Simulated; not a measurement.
Sn5Ge2Se: competing structures

Computed with an electronic-structure code, DFT PBE, scalar-relativistic, plane waves, PAW. Settings: cutoff 420 eV, Γ-centred meshes spaced at most about 0.3 Å⁻¹, and about 0.25 Å⁻¹ or finer for metals (2π included), Gaussian smearing. No spin polarisation.

Formation energies are uncorrected and refer to the elements' standard structures at the same level. The references include grey tin.

All energies are static (0 K, no zero-point motion). Larger cells and other orderings weren't all tried, so the list isn't exhaustive. The k mesh leaves some 4 meV/atom of noise in the energy of each metallic cell. The zero gap of R-3m, I4/mcm, I4mm, Immm, P4/mmm and others may come from the functional, which often closes small gaps. The reference form of Se is held partly by dispersion forces, which this level lacks.

Invented guesses were relaxed alike, and ends that match in structure were merged. ΔE counts from the first row. Coordination counts Ge or Se atoms around Sn (for each partner element, those within 1.25 times its shortest distance or 1.15 times the sum of covalent radii, where it is the nearest in units of that sum or under 1.3; a plus sign parts groups by distance over the sum of covalent radii; the shortest distance is added where it exceeds 1.18 times the sum of covalent radii; a slash parts the counts of unlike sites). The ends were matched against large subsets of the Crystallography Open Database and the Materials Project, so a missing match doesn't prove that a structure is unreported.

```
#                                        reached from  type and space group  atoms  Å³/atom                    coordination  ΔE (meV/atom)  gap on mesh (eV)  in databases
1                 a cell proposed by chemical analogy        R-3m (No. 166)      8     26.4             Sn 3/6/6 from 4.2 Å              0              0.00      no match
2  a relaxed cell, shaken at random and relaxed again         Imm2 (No. 44)      8     26.3             Sn 4/5/8 from 4.2 Å             20              0.00      no match
3                 a cell proposed by chemical analogy      I4/mcm (No. 140)     16     25.2                          Sn 5/6             40              0.00      no match
4                                 Sr2H5Rh type (I4mm)        I4mm (No. 107)      8     26.4               Sn 3/4 from 3.6 Å             76              0.00      no match
5                                CeAl5Ni2 type (Immm)         Immm (No. 71)      8     25.9               Sn 2 from 3.1 Å/5             87              0.00      no match
6                               NaLi5N2 type (P4/mmm)      P4/mmm (No. 123)      8     25.1  Sn 2+4 from 3.3 Å/6 from 3.2 Å            116              0.00      no match
7                                         random cell      I4/mmm (No. 139)      8     24.9    Sn 2 from 3.4 Å/6 from 3.1 Å            117              0.00      no match
```

The lowest: Space group R-3m (No. 166), trigonal, a = 4.167 Å, c = 42.197 Å. Sn on a site of symmetry 3m is surrounded by 3 Ge at 2.96 Å and 3 Se at 3.01 Å; Sn on a second site of symmetry 3m has 3 Ge at 2.80 Å and 3 Sn at 3.17 Å; Sn on a site of symmetry -3m is surrounded by 6 Sn at 3.17 Å; Ge has 6 Sn at 2.80–2.96 Å; Se has 6 Sn at 3.01 Å. Its energy over the elements is +0.01 eV/atom. The formation energy is too near zero to say whether this cell lies below the elements. An observed structure of this formula, if there is one, may be missing.

```
Sn Ge Se
1.0
     2.08338    1.20284   14.06562
    -2.08338    1.20284   14.06562
     0.00000   -2.40568   14.06562
Sn Ge Se
5 2 1
Cartesian
  0.0000 0.0000 15.8816
  0.0000 0.0000 4.9678
  0.0000 0.0000 37.2291
  0.0000 0.0000 21.0984
  0.0000 0.0000 26.3152
  0.0000 0.0000 31.6698
  0.0000 0.0000 10.5270
  0.0000 0.0000 0.0000
```

The second: Space group Imm2 (No. 44), orthorhombic, a = 5.937 Å, b = 11.973 Å, c = 5.923 Å. Around Sn on a site of symmetry mm2 lie 2 Se at 2.92–3.00 Å, 2 Sn at 2.97 Å and 2 Ge at 3.00 Å; Sn on a site of symmetry m is surrounded by 1 Se at 2.91 Å, 4 Ge at 2.96–2.97 Å and 1 Sn at 3.08 Å; Ge is surrounded by 6 Sn at 2.96–3.00 Å; Se has 6 Sn at 2.91–3.00 Å; 2 more sites not described. Counting Ge or Se atoms around Sn, the first has Sn 3/6/6 from 4.2 Å and the second has Sn 4/5/8 from 4.2 Å. Cells relaxed within their symmetry can be saddle points. Some candidate types were left out of the draw beforehand, so a known form may be missing.
